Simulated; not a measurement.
Method: DFT PBE, scalar-relativistic, plane waves, PAW. All cells share a 420 eV cutoff and Γ-centred k meshes spaced at most about 0.3 Å⁻¹ (about 0.25 or finer for metals, 2π included). No spin polarisation in the final relaxations.

These are static total energies at zero pressure.

Two forms of TlGaTe2 were relaxed alike.

A.

```cif
data_structure
_symmetry_space_group_name_H-M 'I4/mmm'
_symmetry_Int_Tables_number 139
_cell_length_a 5.9445
_cell_length_b 5.9445
_cell_length_c 11.8796
_cell_angle_alpha 90.000
_cell_angle_beta 90.000
_cell_angle_gamma 90.000
_cell_volume 419.79
loop_
_atom_site_label
_atom_site_type_symbol
_atom_site_symmetry_multiplicity
_atom_site_Wyckoff_symbol
_atom_site_fract_x
_atom_site_fract_y
_atom_site_fract_z
_atom_site_occupancy
Tl1 Tl 2 b 0.50000 0.50000 0.00000 1
Ga1 Ga 2 a 0.00000 0.00000 0.00000 1
Te1 Te 4 c 0.00000 0.50000 0.00000 1
```

B.

```cif
data_structure
_symmetry_space_group_name_H-M 'P4/mmm'
_symmetry_Int_Tables_number 123
_cell_length_a 3.5387
_cell_length_b 3.5387
_cell_length_c 9.3883
_cell_angle_alpha 90.000
_cell_angle_beta 90.000
_cell_angle_gamma 90.000
_cell_volume 117.56
loop_
_atom_site_label
_atom_site_type_symbol
_atom_site_symmetry_multiplicity
_atom_site_Wyckoff_symbol
_atom_site_fract_x
_atom_site_fract_y
_atom_site_fract_z
_atom_site_occupancy
Tl1 Tl 1 c 0.50000 0.50000 0.00000 1
Ga1 Ga 1 d 0.50000 0.50000 0.50000 1
Te1 Te 2 g 0.00000 0.00000 0.72018 1
```

Task: Which form is favoured at zero pressure, and by what margin per atom?

Result: B is lower, by 84 meV/atom. A has space group I4/mmm (No. 139), 52.5 Å³/atom and no gap on its mesh; B has space group P4/mmm (No. 123), 29.4 Å³/atom and no gap. Counting Te atoms around Ga and Tl (those within 1.25 times the shortest such distance or 1.15 times the sum of covalent radii; the shortest distance is added where it is long for a bond), A has Tl 4, Ga 4 and B has Tl 8 from 3.6 Å, Ga 8 from 3.2 Å. In A, Tl has 4 Te at 2.97 Å; Ga is surrounded by 4 Te at 2.97 Å; Te has 2 Ga at 2.97 Å and 2 Tl at 2.97 Å. In B, Tl is surrounded by 4 Tl at 3.54 Å and 8 Te at 3.63 Å; Ga has 8 Te at 3.25 Å and 4 Ga at 3.54 Å; Te has 4 Ga at 3.25 Å, 4 Te at 3.54 Å, 4 Tl at 3.63 Å and 1 Te at 4.13 Å. Both come from invented guesses. A third cell relaxed alike, in P-3m1, lies 189 meV/atom below the lower of the two. The part of the Crystallography Open Database at hand lists TlGaTe2 in space group No. 140, which no cell shown has.

Weakly bound directions are ill-defined at this level, which has no dispersion term (I4/mmm), and this can change margins and order among such cells. These runs have no spin–orbit coupling, which can matter for Te and Tl. Cells relaxed within their symmetry can be saddle points.

Run times: 3 of the runs behind this (PBE cell relaxation; inputs of 4 atoms) took 4.1 to 10 min of wall time each, on one thread of Arm Neoverse N1. Launch command: `dft run input.yaml --threads 1 --pin off --max-ram 2560MiB --backend cpu --events-out ev --progress --plain --runs-dir out`. The hosts were shared, and the program was a development build.
